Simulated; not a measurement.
All-electron LAPW under PBEsol, scalar-relativistic, energies extrapolated to zero smearing. Slabs are 1×1 cells cut from bulk crystals relaxed on PAW files, with atoms then relaxed, 16 to 20 Å of vacuum, a dipole correction, k spacings of 0.16 to 0.26 Å⁻¹ and smearing of 0.02 to 0.1 eV, without spin–orbit coupling; Cr, Mn, Fe, Co, Ni, Eu and Gd start ferromagnetic, the others run without spin. The bulk type named needn't be the stable one, and no reconstruction is allowed.

| slab | area (Å²) | γ (J/m²) | Φ (eV) | Δd12 (%) |
| --- | --- | --- | --- | --- |
| fcc Al (111), 5 layers | 6.98 | 0.97 | 4.15 | 1.5 |
| hcp Al (0001), 6 layers | 7.01 | 0.96 | ? | 1.6 |
| diamond C (111), 6 layers | 5.47 | 0.11 | 4.50 | -99.9 |
| bcc Eu (111), 4 layers | 31.09 | 0.65 | ? | 49.2 |

Q: Give the missing entry: row "hcp Al (0001), 6 layers", column "Φ (eV)".

A: 4.11.

Q: What belongs in the row "bcc Eu (111), 4 layers", column "Φ (eV)"?

A: 2.73.

Timing: 12 timed runs behind this (inputs of 2 to 6 atoms) took 2.5 s to 5.9 min of wall time each (median 24 s), on 2 threads of various Arm Neoverse and Intel Xeon processors. The hosts were shared, and the program was a development build.
